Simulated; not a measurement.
## Ni started on a Sn site in rutile SnO2, 72 atoms, charge +1

Computed with DFT, PBEsol, PAW, plane waves.

Command:

```sh
dft run in.yaml --threads 8 --pin off --max-ram 118750MiB --runs-dir r --events-out ev --progress --plain --backend cuda --devices 0,
```

The input less its lattice and atoms (starting moments on atoms near the defect: 1 μB in all):

```yaml
crystal:
  symmetry: { detect: false }
kpoints:
  mp_grid: { grid: [1, 1, 1], shift: [0.25, 0.25, 0.25] }
hamiltonian:
  xc: pbesol
total_charge: 1
magnetization:
  spin_polarized: true
scf:
  occupations: { method: fermi_dirac, width: 0.01 }
relax:
  f_tol: 0.03
  max_steps: 80
  escape_saddle: false
  adjacent_minimum: "off"
output:
  forces: true
  eigenvalues: true
  populations: true
  charged_corrections: { epsilon: 12 }
```

Start:

```xyz
72
Lattice="9.5381 0.0000 0.0000 0.0000 9.5381 0.0000 0.0000 0.0000 9.6363" Properties=species:S:1:pos:R:3 pbc="T T T"
Sn    0.0041    9.5109    0.0124
Sn    0.0307    0.0000    3.1884
Sn    0.0155    0.0050    6.4164
Sn    0.0106    4.7750    9.6254
Sn    0.0538    4.7486    3.2065
Sn    9.5315    4.7667    6.4376
Sn    4.7730    9.5337    9.6169
Sn    4.7898    9.5208    3.1997
Sn    4.7591    0.0082    6.4479
Sn    4.7640    4.7674    0.0104
Sn    4.7734    4.7828    6.4495
Sn    2.3944    2.3868    1.6329
Sn    2.3659    2.3790    4.8216
Sn    2.4114    2.3967    8.0026
Sn    2.3794    7.1782    1.6223
Sn    2.3871    7.1741    4.8531
Sn    2.3619    7.1530    8.0429
Sn    7.1342    2.3808    1.6309
Sn    7.1879    2.4179    4.8154
Sn    7.1449    2.3864    8.0294
Sn    7.1821    7.1522    1.6107
Sn    7.1596    7.1261    4.8347
Sn    7.1622    7.1562    8.0405
Ni    4.7869    4.7619    3.1941
O     1.4437    1.5049    9.5947
O     1.4883    1.5001    3.2342
O     1.4569    1.5055    6.4224
O     1.4541    6.2332    9.6284
O     1.4651    6.2448    3.1928
O     1.4865    6.1939    6.4154
O     6.2825    1.4346    0.0357
O     6.2489    1.4781    3.2216
O     6.2137    1.4537    6.4141
O     6.2162    6.2044    0.0099
O     6.2188    6.2678    3.2097
O     6.2051    6.2396    6.4074
O     3.2984    3.3266    0.0193
O     3.3149    3.3239    3.2278
O     3.2938    3.3233    6.4271
O     3.2838    8.1060    0.0236
O     3.2894    8.0633    3.2156
O     3.3261    8.0603    6.4126
O     8.0817    3.3048    0.0022
O     8.0772    3.2979    3.2000
O     8.0963    3.3453    6.4391
O     8.1009    8.0563    0.0230
O     8.0564    8.0897    3.2324
O     8.0641    8.0628    6.4474
O     0.9029    3.8338    1.6029
O     0.8841    3.8625    4.8475
O     0.9261    3.8349    8.0437
O     0.9263    8.6168    1.5822
O     0.9138    8.5709    4.8011
O     0.9097    8.6085    8.0237
O     5.6927    3.8923    1.5761
O     5.6910    3.8457    4.7948
O     5.6972    3.8449    8.0082
O     5.6796    8.6235    1.5967
O     5.7076    8.6178    4.8269
O     5.6655    8.6079    8.0188
O     3.8267    0.9247    1.5736
O     3.8497    0.9370    4.8220
O     3.8666    0.9121    7.9904
O     3.8265    5.7267    1.5917
O     3.8522    5.6719    4.8147
O     3.8600    5.7148    8.0458
O     8.6379    0.8746    1.6184
O     8.6069    0.9303    4.8336
O     8.6402    0.9465    8.0166
O     8.6031    5.7391    1.6033
O     8.6065    5.6862    4.8013
O     8.5996    5.6761    8.0135
```

Steps:

```json
{"step": "start", "energy less the first (eV)": "0.000", "largest force component (eV/Å)": "1.714"}
{"step": "1", "energy less the first (eV)": "-1.143", "largest force component (eV/Å)": "0.828"}
{"step": "2", "energy less the first (eV)": "-1.445", "largest force component (eV/Å)": "0.214"}
{"step": "3", "energy less the first (eV)": "-1.460", "largest force component (eV/Å)": "0.055"}
{"step": "4", "energy less the first (eV)": "-1.462", "largest force component (eV/Å)": "0.006"}
```

End:

```xyz
72
Lattice="9.5381 0.0000 0.0000 0.0000 9.5381 0.0000 0.0000 0.0000 9.6363" Properties=species:S:1:pos:R:3 pbc="T T T"
Sn    0.0014    0.0032    0.0085
Sn    0.0011    0.0033    3.2123
Sn    0.0014    0.0028    6.4161
Sn    0.0021    4.7715    0.0040
Sn    0.0014    4.7720    3.2123
Sn    0.0011    4.7725    6.4205
Sn    4.7701    0.0034    0.0039
Sn    4.7706    0.0030    3.2122
Sn    4.7710    0.0026    6.4205
Sn    4.7704    4.7718    0.0377
Sn    4.7704    4.7725    6.3868
Sn    2.4272    2.4285    1.6149
Sn    2.4256    2.4269    4.8123
Sn    2.3728    2.3741    8.0317
Sn    2.4060    7.1372    1.6270
Sn    2.4053    7.1366    4.7975
Sn    2.3980    7.1447    8.0303
Sn    7.1353    2.4077    1.6266
Sn    7.1348    2.4072    4.7973
Sn    7.1428    2.3996    8.0300
Sn    7.1154    7.1168    1.6126
Sn    7.1142    7.1157    4.8100
Sn    7.1683    7.1698    8.0296
Ni    4.7704    4.7719    3.2122
O     1.4688    1.4706    0.0198
O     1.5024    1.5043    3.2129
O     1.4686    1.4702    6.4073
O     1.5056    6.1996    0.0174
O     1.4406    6.2458    3.2122
O     1.5035    6.2013    6.4076
O     6.1977    1.5075    0.0172
O     6.2445    1.4421    3.2120
O     6.1995    1.5055    6.4073
O     6.2229    6.2243    9.6264
O     6.1351    6.1371    3.2103
O     6.2231    6.2241    6.4338
O     3.3182    3.3196    9.6273
O     3.4053    3.4074    3.2149
O     3.3182    3.3197    6.4347
O     3.3412    8.0390    0.0168
O     3.2967    8.1021    3.2122
O     3.3432    8.0368    6.4068
O     8.0377    3.3426    0.0165
O     8.1003    3.2983    3.2120
O     8.0354    3.3448    6.4068
O     8.0725    8.0736    0.0177
O     8.0385    8.0400    3.2119
O     8.0723    8.0734    6.4052
O     0.9334    3.8550    1.6096
O     0.9335    3.8552    4.8157
O     0.9022    3.8301    8.0299
O     0.9300    8.6105    1.6145
O     0.9321    8.6126    4.8100
O     0.9317    8.6110    8.0306
O     5.6392    3.9001    1.7455
O     5.6422    3.9035    4.6793
O     5.6850    3.8576    8.0303
O     5.6874    8.6090    1.6087
O     5.6878    8.6093    4.8149
O     5.7125    8.6406    8.0310
O     3.8537    0.9350    1.6096
O     3.8540    0.9353    4.8156
O     3.8287    0.9035    8.0300
O     3.8984    5.6404    1.7454
O     3.9018    5.6442    4.6790
O     3.8559    5.6868    8.0305
O     8.6087    0.9318    1.6142
O     8.6107    0.9338    4.8104
O     8.6091    0.9331    8.0304
O     8.6073    5.6885    1.6088
O     8.6074    5.6889    4.8149
O     8.6391    5.7137    8.0311
```

The run converged.

Time: 16 s of wall time on one NVIDIA GB300 with 8 processor threads, on a host shared with other runs; peak host memory 2.1 GiB.

Question: How much energy did the relaxation gain, and which atom moved most?

Answer: 1.46 eV in 4 steps, from a start with small random displacements; atom 64 (O) moved 0.19 Å, the median atom 0.04 Å (drift of the whole cell removed).

The moment started at 1 μB and ended at 1.0 μB; no other spin state is shown. The one k point has no symmetry partners, which can distort the end along one axis.
